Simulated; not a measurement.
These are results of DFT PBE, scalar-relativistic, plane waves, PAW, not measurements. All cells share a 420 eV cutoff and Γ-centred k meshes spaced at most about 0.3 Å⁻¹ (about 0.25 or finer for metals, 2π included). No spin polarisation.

Temperature and zero-point effects are left out.

**Question.** Order these relaxed structures of Sn3TeN4 by energy, lowest first, with the energy over the lowest of them.
A. Space group Pmm2 (No. 25), orthorhombic, a = 3.391 Å, b = 8.519 Å, c = 5.142 Å. Sn on a site of symmetry m has 2 N at 2.11 Å, 2 N at 2.35–2.36 Å and 2 Te at 3.35 Å; around Sn on a site of symmetry mm2 lie 4 N at 2.07–2.13 Å; around Te lie 2 N at 2.19 Å; around N on a site of symmetry m lie 3 Sn at 2.07–2.11 Å; 2 more sites not described.
B. Space group C2/m (No. 12), monoclinic, a = 9.628 Å, b = 8.469 Å, c = 6.348 Å, β = 129.2°. Around Sn on a site of symmetry -1 lie 2 N at 2.67 Å, 2 Sn at 3.21 Å and 2 Te at 3.27 Å; Sn on a site of symmetry 2/m is surrounded by 2 Te at 3.17 Å and 4 Sn at 3.21 Å; Te has 6 Sn at 3.17–3.27 Å; around N lie 1 N at 1.13 Å and 1 Sn at 2.67 Å.

**Answer.** B (0 meV/atom), A (281 meV/atom). Counting N or Te atoms around Sn (for each partner element, those within 1.25 times its shortest distance or 1.15 times the sum of covalent radii, where it is the nearest in units of that sum or under 1.3; the shortest distance is added where it is long for a bond; a slash parts the counts of unlike sites): B has Sn 2/4 from 2.7 Å; A has Sn 4/6. B holds N–N pairs as short as in free N₂ molecules (shortest 1.13 Å); in A the shortest N–N distance is 3.24 Å. Both come from invented guesses. Even the lowest of the cells shown lies +0.29 eV/atom against the elements.

These runs have no spin–orbit coupling, which can matter for Te. Cells relaxed within their symmetry can be saddle points. Some structure types and database cells were kept out of the candidates from the start, so a known form may be missing.
